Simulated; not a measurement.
Start of a relaxation of Li₃GeN₂:

```
Li Ge N
1.0
     2.03212   -2.65852    0.00000
     2.03212    2.65852    0.00000
     0.00000    0.00000    7.77213
Li Ge N
3 1 2
Direct
  0.00000 0.00000 0.67637
  0.50000 0.50000 0.58227
  0.50000 0.50000 0.10671
  0.00000 0.00000 0.35669
  0.28399 0.28399 0.92307
  0.71601 0.71601 0.92307
```

Level of theory: DFT PBE, scalar-relativistic, plane waves, PAW. Cutoff 420 eV, Gaussian smearing, Γ-centred meshes. Cell and atoms relax first on a coarse mesh, the cell is then made exact in the group found at 0.06 to 0.08 Å, and last on a converged mesh; the steps can't lower the symmetry of their start. No spin polarisation.

A guess keeps its type if space group and coordination stay and the shape of the cell changes little (axis ratios within about 15 %, angles within 6°); the volume may change.

Task: Does it keep its structure type, or change into something else?

Result: It doesn't keep its type. The symmetry stays Cmm2 (No. 35). The volume per atom shrinks by 3.2 %, from 14.0 to 13.5 Å³. The shortest distance goes from 1.68 Å (Li–N) to 1.20 Å (N–N). Counting neighbours within 15 % of an atom's shortest distance, the start has Ge 5, Li 2/4, N 2 and the end Ge 9, Li 2, N 1. In detail, at the end Li on its first site is surrounded by 2 N at 1.91 Å, 4 N at 2.46 Å, 4 Li at 2.91–3.00 Å and 1 Ge at 3.04 Å; around Ge lie 8 Li at 2.70–2.88 Å, 1 Li at 3.04 Å and 4 Ge at 3.41 Å; N has 1 N at 1.20 Å, 1 Li at 1.91 Å and 2 Li at 2.17–2.18 Å; 2 more sites not described.

```
CELL_PARAMETERS angstrom
2.35444 -2.46610 0.00000
2.35444 2.46610 0.00000
0.00000 0.00000 6.99759
ATOMIC_POSITIONS crystal
Li 0.00000 0.00000 0.20250
Li 0.50000 0.50000 0.44689
Li 0.50000 0.50000 0.84900
Ge 0.00000 0.00000 0.63706
N 0.37861 0.62139 0.14818
N 0.62139 0.37861 0.14818
```

Energies over the elements count from the elements' standard structures at the same level (N₂ as a molecule), with no fitted energy shifts.

Task: At what energy does it end?

Result: −0.15 eV/atom.

The last run used a 10×10×6 mesh (in the run's order of axes) for its 6-atom cell and Gaussian smearing of 0.10 eV. An odd number of electrons in the primitive cell allows no gap without spin; a larger cell or a magnetic state could open one. A structure relaxed within its symmetry needn't be a true minimum. Another cell of the same search, in Cm, lies 231 meV/atom lower, so this cell isn't the stable form at this level.

In counts of neighbours, a slash parts the counts of unlike sites.

Timing: 4 of the runs behind this (PBE cell relaxation; inputs of 6 to 12 atoms) took 75 s to 5.5 min of wall time each, on one thread of Intel Xeon Platinum 8259CL (Skylake/Cascade Lake). Launch command: `dft run input.yaml --threads 1 --pin off --max-ram 2560MiB --backend cpu --events-out ev --progress --plain --runs-dir out`. The hosts were shared with other jobs. The program was a development build.
